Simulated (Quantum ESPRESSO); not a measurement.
# GaP (I-4m2) in Quantum ESPRESSO: further runs

The runs below take GaP through relaxation of the atoms, with PBEsol.

Everything below comes from runs of Quantum ESPRESSO 7.5. Logs are shortened: lines on timing, memory, paths and dates and some standing lists are left out, and cuts for length are marked.

## (1) The crystal as given

Symmetry: I-4m2, No. 119, tetragonal system. The conventional cell has a = 3.846 Å, b = 3.846 Å, c = 5.385 Å, α = 90.00°, β = 90.00°, γ = 90.00°. Ga (site symmetry -4m2) is surrounded by 4 P at 2.35 Å. P (site symmetry -4m2) has 4 Ga at 2.35 Å as nearest neighbours.

The cell was built by a generator and isn't the measured one.

## (2) Relaxation of the atoms, PBEsol

pw.in reads:

```
&CONTROL
  calculation = 'relax'
  prefix = 'pwscf'
  outdir = './tmp'
  pseudo_dir = './pseudo'
  tprnfor = .true.
  tstress = .true.
  disk_io = 'low'
  nstep = 40
  forc_conv_thr = 0.0001
  etot_conv_thr = 1d-05
/
&SYSTEM
  ibrav = 0
  nat = 2
  ntyp = 2
  ecutwfc = 100
  nbnd = 15
  occupations = 'smearing'
  smearing = 'gaussian'
  degauss = 0.00073499
/
&ELECTRONS
  conv_thr = 4d-10
  electron_maxstep = 120
  mixing_beta = 0.5
/
&IONS
  ion_dynamics = 'bfgs'
/
ATOMIC_SPECIES
Ga    69.7230 Ga.upf
P     30.9738 P.upf
CELL_PARAMETERS angstrom
   0.0000000000    2.7198500000    2.6926515000
   2.7198500000    0.0000000000    2.6926515000
   2.7198500000    2.7198500000    0.0000000000
ATOMIC_POSITIONS crystal
Ga     0.0000000000    0.0000000000    0.0000000000
P      0.2500000000    0.2500000000    0.2500000000
K_POINTS automatic
8 8 8 0 0 0
```

Potentials or basis: PseudoDojo 0.4.1 SR PBEsol standard.

Started as:

```bash
$ OMP_NUM_THREADS=1 pw.x -in pw.in > pw.out
```

pw.out:

```text
This program is part of the open-source Quantum ESPRESSO suite
     for quantum simulation of materials; please cite
[... 9 lines left out ...]
     --------------------
     sticks:   dense  smooth     PW     G-vecs:    dense   smooth      PW
     Sum        1445    1445    421                36277    36277    5729

     Using Slab Decomposition

     bravais-lattice index     =            0
     lattice parameter (alat)  =       7.2325  a.u.
     unit-cell volume          =     268.8417 (a.u.)^3
     number of atoms/cell      =            2
     number of atomic types    =            2
     number of electrons       =        18.00
     number of Kohn-Sham states=           15
     kinetic-energy cutoff     =     100.0000  Ry
     charge density cutoff     =     400.0000  Ry
     scf convergence threshold =      4.0E-10
     mixing beta               =       0.5000
     number of iterations used =            8  plain     mixing
     energy convergence thresh.=      1.0E-05
     force convergence thresh. =      1.0E-04
     Exchange-correlation= PBESOL
                           (   1   4  10   8   0   0   0)
     nstep                     =           40

     celldm(1)=   7.232482  celldm(2)=   0.000000  celldm(3)=   0.000000
     celldm(4)=   0.000000  celldm(5)=   0.000000  celldm(6)=   0.000000

     crystal axes: (cart. coord. in units of alat)
               a(1) = (   0.000000   0.710651   0.703545 )
               a(2) = (   0.710651   0.000000   0.703545 )
               a(3) = (   0.710651   0.710651   0.000000 )

     reciprocal axes: (cart. coord. in units 2 pi/alat)
               b(1) = ( -0.703580  0.703580  0.710687 )
               b(2) = (  0.703580 -0.703580  0.710687 )
               b(3) = (  0.703580  0.703580 -0.710687 )

     PseudoPot. # 1 for Ga read from file:
     Ga.upf
     Pseudo is Norm-conserving + core correction, Zval = 13.0
     Generated using ONCVPSP code by D. R. Hamann
     Using radial grid of 1902 points,  6 beta functions with:
                l(1) =   0
                l(2) =   0
                l(3) =   1
                l(4) =   1
                l(5) =   2
                l(6) =   2

     PseudoPot. # 2 for P  read from file:
     P.upf
     Pseudo is Norm-conserving + core correction, Zval =  5.0
     Generated using ONCVPSP code by D. R. Hamann
     Using radial grid of 1298 points,  6 beta functions with:
                l(1) =   0
                l(2) =   0
                l(3) =   1
                l(4) =   1
                l(5) =   2
                l(6) =   2

     atomic species   valence    mass     pseudopotential
     Ga               13.00    69.72300     Ga( 1.00)
     P                 5.00    30.97380     P ( 1.00)

      8 Sym. Ops. (no inversion) found

   Cartesian axes

     site n.     atom                  positions (alat units)
         1        Ga     tau(   1) = (   0.0000000   0.0000000   0.0000000  )
         2        P      tau(   2) = (   0.3553256   0.3553256   0.3517723  )

     number of k points=    59  Gaussian smearing, width (Ry)=  0.0007
                       cart. coord. in units 2pi/alat
        k(    1) = (   0.0000000   0.0000000   0.0000000), wk =   0.0039062
        k(    2) = (   0.0879475   0.0879475  -0.0888359), wk =   0.0312500
        k(    3) = (   0.1758950   0.1758950  -0.1776718), wk =   0.0312500
        k(    4) = (   0.2638425   0.2638425  -0.2665076), wk =   0.0312500
        k(    5) = (  -0.3517901  -0.3517901   0.3553435), wk =   0.0156250
        k(    6) = (   0.1758950   0.0000000   0.0000000), wk =   0.0156250
[... 51 lines left out ...]
        k(   58) = (  -0.7035801   0.5276851   0.0000000), wk =   0.0156250
        k(   59) = (   0.0000000   0.0000000  -0.7106870), wk =   0.0039062

     Dense  grid:    36277 G-vectors     FFT dimensions: (  48,  48,  48)

     Initial potential from superposition of free atoms

     starting charge      17.9974, renormalised to      18.0000
     Starting wfcs are   13 randomized atomic wfcs +    2 random wfcs

     Self-consistent Calculation

     iteration #  1     ecut=   100.00 Ry     beta= 0.50
     Davidson diagonalization with overlap
     ethr =  1.00E-02,  avg # of iterations =  4.4

     Threshold (ethr) on eigenvalues was too large:
     Diagonalizing with lowered threshold

     Davidson diagonalization with overlap
     ethr =  3.80E-04,  avg # of iterations =  2.4

     total energy              =    -166.59413111 Ry
     estimated scf accuracy    <       0.06844263 Ry

     iteration #  2     ecut=   100.00 Ry     beta= 0.50
     Davidson diagonalization with overlap
     ethr =  3.80E-04,  avg # of iterations =  2.1

     total energy              =    -166.60421682 Ry
     estimated scf accuracy    <       0.00606461 Ry

     iteration #  3     ecut=   100.00 Ry     beta= 0.50
     Davidson diagonalization with overlap
     ethr =  3.37E-05,  avg # of iterations =  5.2

     total energy              =    -166.60435165 Ry
     estimated scf accuracy    <       0.00106194 Ry

     iteration #  4     ecut=   100.00 Ry     beta= 0.50
     Davidson diagonalization with overlap
     ethr =  5.90E-06,  avg # of iterations =  2.5

     total energy              =    -166.60439350 Ry
     estimated scf accuracy    <       0.00001258 Ry

     iteration #  5     ecut=   100.00 Ry     beta= 0.50
     Davidson diagonalization with overlap
     ethr =  6.99E-08,  avg # of iterations =  2.9
[... 8 lines left out ...]
     total energy              =    -166.60439729 Ry
     estimated scf accuracy    <       0.00000002 Ry

     iteration #  7     ecut=   100.00 Ry     beta= 0.50
     Davidson diagonalization with overlap
     ethr =  1.29E-10,  avg # of iterations =  3.5

     total energy              =    -166.60439730 Ry
     estimated scf accuracy    <          5.4E-09 Ry

     iteration #  8     ecut=   100.00 Ry     beta= 0.50
     Davidson diagonalization with overlap
     ethr =  2.98E-11,  avg # of iterations =  2.1

     total energy              =    -166.60439730 Ry
     estimated scf accuracy    <          9.2E-09 Ry

     iteration #  9     ecut=   100.00 Ry     beta= 0.50
     Davidson diagonalization with overlap
     ethr =  2.98E-11,  avg # of iterations =  2.0

     End of self-consistent calculation

          k = 0.0000 0.0000 0.0000 (  4557 PWs)   bands (ev):

    -6.8722  -6.8722  -6.8705  -6.7679  -6.7673  -4.9097   7.7141   7.7141
     7.7706   9.5990  11.5409  11.5617  11.5617  16.3796  17.3610

          k = 0.0879 0.0879-0.0888 (  4551 PWs)   bands (ev):

    -6.8864  -6.8672  -6.8661  -6.7678  -6.7675  -4.7020   6.0762   7.4707
     7.5176  10.1934  11.9066  11.9185  12.1640  16.7396  16.8727

          k = 0.1759 0.1759-0.1777 (  4562 PWs)   bands (ev):

    -6.9185  -6.8567  -6.8556  -6.7665  -6.7661  -4.1130   3.7840   7.0160
     7.0801   9.8568  12.4084  12.4380  14.0664  16.6004  16.6432

          k = 0.2638 0.2638-0.2665 (  4544 PWs)   bands (ev):

    -6.9471  -6.8487  -6.8475  -6.7628  -6.7617  -3.2859   1.8451   6.6660
     6.7445   9.4908  12.4172  12.4891  15.6614  17.4650  17.8337

          k =-0.3518-0.3518 0.3553 (  4536 PWs)   bands (ev):

    -6.9583  -6.8463  -6.8450  -6.7605  -6.7589  -2.7714   0.9491   6.5402
     6.6243   9.3595  12.3338  12.4158  15.8554  18.5744  19.3177

          k = 0.1759 0.0000 0.0000 (  4557 PWs)   bands (ev):

    -6.8960  -6.8624  -6.8611  -6.7720  -6.7641  -4.6349   6.1577   7.0501
     7.0913  10.7121  11.1854  12.4852  12.5606  15.6820  17.6555
[... 136 lines left out ...]
          k = 0.3518 0.0000 0.1777 (  4549 PWs)   bands (ev):

    -6.9425  -6.8431  -6.8398  -6.7790  -6.7582  -3.6153   3.3140   5.2425
     6.4336  11.0072  11.8323  13.0772  14.1758  16.2282  18.8505

          k =-0.1759-0.5277 0.7107 (  4543 PWs)   bands (ev):

    -6.9737  -6.8258  -6.8154  -6.7905  -6.7522  -2.5391   1.8166   4.5946
     5.1553  10.4830  11.1292  14.1645  16.7354  17.7362  20.0192

          k =-0.0879-0.4397 0.6219 (  4519 PWs)   bands (ev):

    -6.9743  -6.8303  -6.8120  -6.7849  -6.7565  -1.9787   1.1948   3.8908
     4.9811  10.8770  12.5771  13.8078  15.7861  17.4385  20.1073

          k = 0.0000-0.3518 0.5330 (  4530 PWs)   bands (ev):

    -6.9681  -6.8360  -6.8168  -6.7794  -6.7602  -2.1604   1.4074   3.7084
     5.3604  11.2858  13.1140  13.1961  15.7785  16.6948  18.4492

          k =-0.2638 0.6156-0.4442 (  4542 PWs)   bands (ev):

    -6.9584  -6.8395  -6.8301  -6.7765  -6.7585  -2.8351   1.9249   4.5791
     5.9621  11.2264  12.1411  13.4045  14.7611  17.2334  19.2283

          k =-0.1759 0.7036-0.5330 (  4544 PWs)   bands (ev):

    -6.9736  -6.8245  -6.8168  -6.7904  -6.7522  -2.5388   1.8071   4.5680
     5.1656  10.5091  11.1527  14.3390  16.5746  17.7396  20.1362

          k =-0.7036 0.1759 0.0000 (  4536 PWs)   bands (ev):

    -6.9854  -6.8170  -6.8077  -6.7933  -6.7504  -1.8019   0.9388   4.4827
     4.5539  10.3874  10.6149  16.1267  16.2188  19.3430  19.6912

          k =-0.1759 0.5277-0.3553 (  4530 PWs)   bands (ev):

    -6.9643  -6.8391  -6.8267  -6.7724  -6.7605  -2.3572   1.1800   4.4160
     5.7440  11.2315  11.9546  14.1644  15.5990  16.6764  19.5866

          k =-0.0879 0.6156-0.4442 (  4538 PWs)   bands (ev):

    -6.9741  -6.8291  -6.8134  -6.7845  -6.7568  -1.9844   1.1844   3.8811
     4.9687  10.9265  12.6255  13.9719  15.9174  17.3217  19.9212

          k =-0.7036 0.0000 0.1777 (  4548 PWs)   bands (ev):

    -6.9853  -6.8152  -6.8090  -6.7938  -6.7505  -1.8053   0.9363   4.4740
     4.5387  10.4130  10.6438  16.2955  16.4188  19.1525  19.5150

          k = 0.0000 0.5277-0.3553 (  4530 PWs)   bands (ev):

    -6.9676  -6.8351  -6.8180  -6.7782  -6.7612  -2.1737   1.3948   3.7192
     5.3356  11.3525  13.2399  13.3469  15.8291  16.5463  18.3112

          k = 0.0000 0.0000 0.3553 (  4560 PWs)   bands (ev):

    -6.9427  -6.8383  -6.8383  -6.7856  -6.7559  -3.8338   4.0642   5.9572
     5.9572   9.7441  11.3941  14.4732  14.4732  15.5587  18.3337

          k =-0.3518-0.3518 0.7107 (  4536 PWs)   bands (ev):

    -6.9519  -6.8408  -6.8364  -6.7687  -6.7664  -2.9810   2.2583   4.2524
     6.4461  10.7905  13.4290  13.5466  13.9766  15.9278  18.6931

          k =-0.2638-0.2638 0.6219 (  4521 PWs)   bands (ev):

    -6.9653  -6.8354  -6.8257  -6.7748  -6.7613  -2.3069   1.3354   3.9696
     5.9006  10.3054  13.3813  14.2662  15.2204  16.9384  17.3451

          k =-0.1759-0.1759 0.5330 (  4531 PWs)   bands (ev):
[... 39 lines left out ...]
          k =-0.1759-0.1759 0.7107 (  4526 PWs)   bands (ev):

    -6.9790  -6.8232  -6.8121  -6.7892  -6.7541  -1.8604   1.1017   3.6572
     5.3602   9.7322  12.4018  15.9633  15.9823  17.0476  18.0412

          k =-0.0879-0.0879 0.6219 (  4528 PWs)   bands (ev):

    -6.9875  -6.8130  -6.8078  -6.7991  -6.7474  -2.0449   1.2503   4.4515
     5.0998   9.4347  10.4280  16.5858  16.8995  18.9559  19.6786

          k =-0.7036 0.5277 0.0000 (  4518 PWs)   bands (ev):

    -6.9865  -6.8159  -6.8084  -6.7945  -6.7496  -1.7680   0.9917   4.4300
     4.5039  10.3078  10.5185  16.2266  16.3070  19.2952  19.6171

          k = 0.0000 0.0000-0.7107 (  4520 PWs)   bands (ev):

    -6.9959  -6.8074  -6.8024  -6.8024  -6.7440  -1.8104   0.9002   4.9206
     4.9206   9.1718   9.3698  18.3656  18.3656  19.0028  20.6349

     the Fermi energy is     8.5591 ev

!    total energy              =    -166.60439730 Ry
     estimated scf accuracy    <          2.6E-11 Ry
     smearing contrib. (-TS)   =      -0.00000000 Ry
     internal energy E=F+TS    =    -166.60439730 Ry

     The total energy is F=E-TS. E is the sum of the following terms:
     one-electron contribution =     -75.97257079 Ry
     hartree contribution      =      51.90259597 Ry
     xc contribution           =     -45.53984239 Ry
     ewald contribution        =     -96.99458008 Ry

     convergence has been achieved in   9 iterations

     Forces acting on atoms (cartesian axes, Ry/au):

     atom    1 type  1   force =    -0.00000000   -0.00000000    0.00000000
     atom    2 type  2   force =     0.00000000    0.00000000   -0.00000000

     Total force =     0.000000     Total SCF correction =     0.000000

     Computing stress (Cartesian axis) and pressure

          total   stress  (Ry/bohr**3)                   (kbar)     P=        8.63
   0.00004205  -0.00000000  -0.00000000            6.19       -0.00       -0.00
  -0.00000000   0.00004205   0.00000000           -0.00        6.19        0.00
  -0.00000000   0.00000000   0.00009195           -0.00        0.00       13.53

     BFGS Geometry Optimization
     Energy error            =      7.1E-66 Ry
     Gradient error          =      1.1E-33 Ry/Bohr

     bfgs converged in   1 scf cycles and   0 bfgs steps
     (criteria: energy <  1.0E-05 Ry, force <  1.0E-04 Ry/Bohr)

     End of BFGS Geometry Optimization

     Final energy             =    -166.6043973020 Ry
Begin final coordinates

ATOMIC_POSITIONS (crystal)
Ga               0.0000000000        0.0000000000        0.0000000000
P                0.2500000000        0.2500000000        0.2500000000
End final coordinates

=------------------------------------------------------------------------------=
   JOB DONE.
=------------------------------------------------------------------------------=
```

Run time: 55 s. Hardware: 1 thread of Intel Xeon Platinum 8375C at 2.90GHz (Ice Lake), shared host; peak memory 0.13 GiB.

What came out:

```yaml
Free_energy: -2266.7683 eV
Pressure_after_relaxing: 0.9 GPa
Band_gap_on_the_k_mesh: 1.40 eV, indirect (least direct gap 1.83 eV)
```

Final structure:
```xyz
2
Lattice="0.0000 2.7199 2.6927 2.7199 0.0000 2.6927 2.7199 2.7199 0.0000" Properties=species:S:1:pos:R:3 pbc="T T T"
Ga    0.0000    0.0000    0.0000
P     1.3599    1.3599    1.3463
```

Caveat: the relaxation stopped at its first step, so nothing moved. Expect the measured gap to be larger: semilocal functionals such as PBEsol lack the derivative discontinuity.

## (3) Relaxation of the atoms, PBEsol

This run uses another cell than the first one, of 20.12 Å³/atom, 1.010 times its volume.

Edit pw.in of step 2 so:

```diff
@@ -34,5 +34,5 @@
 CELL_PARAMETERS angstrom
-   0.0000000000    2.7198500000    2.6926515000
-   2.7198500000    0.0000000000    2.6926515000
-   2.7198500000    2.7198500000    0.0000000000
+   0.0000000000    2.7334492500    2.7334492500
+   2.7198500000    0.0135992500    2.7198500000
+   2.7198500000    2.7198500000    0.0135992500
 ATOMIC_POSITIONS crystal
```

Potentials or basis: PseudoDojo 0.4.1 SR PBEsol standard.

Started as:

```bash
$ OMP_NUM_THREADS=1 pw.x -in pw.in > pw.out
```

It took 4.1 min on 1 thread of Intel Xeon Platinum 8375C at 2.90GHz (Ice Lake), shared host; peak memory 0.17 GiB.

Results (log left out):

| Quantity | Value |
| --- | --- |
| Free energy | -2266.7692 eV |
| Energy gained by relaxing | 0.1 meV/atom |
| Ionic steps | 4 |
| Pressure after relaxing | 0.0 GPa |
| Band gap on the k mesh | 1.44 eV, indirect (least direct gap 1.74 eV) |

Stress tensor (GPa, compression positive):
```
-0.01  0.00  0.00
 0.00  0.00 -0.67
 0.00 -0.67  0.00
```

Step by step:
```
step  energy change (eV)  largest force (eV/Å)  pressure (GPa)
   1              0.0000                0.0770            0.01
   2             -0.0002                0.0453            0.00
   3             -0.0003                0.0101            0.00
   4             -0.0003                0.0000            0.00
```

Final structure:
```
Ga P
1.0
     0.00000    2.73345    2.73345
     2.71985    0.01360    2.71985
     2.71985    2.71985    0.01360
Ga P
1 1
Direct
  0.99930 0.00070 0.00070
  0.25070 0.24930 0.24930
```

Levels at points of the mesh, in eV from the valence-band top:
```tsv
k point	band 7	band 8	band 9	band 10	band 11	band 12
(0.00, 0.00, 0.00)	-0.08	-0.04	0.00	1.74	3.73	3.79
(0.00, 0.00, -0.50)	-6.76	-1.22	-1.18	1.51	4.56	4.60
(0.00, -0.50, -0.50)	-6.87	-2.83	-2.71	1.44	1.70	10.50
(-0.50, 0.00, 0.00)	-6.78	-1.17	-1.13	1.61	4.61	4.65
(-0.50, 0.00, -0.50)	-6.87	-2.77	-2.77	1.47	1.67	10.51
```

A k mesh can miss the band edges.

(Part 1 of 2 ends here.)
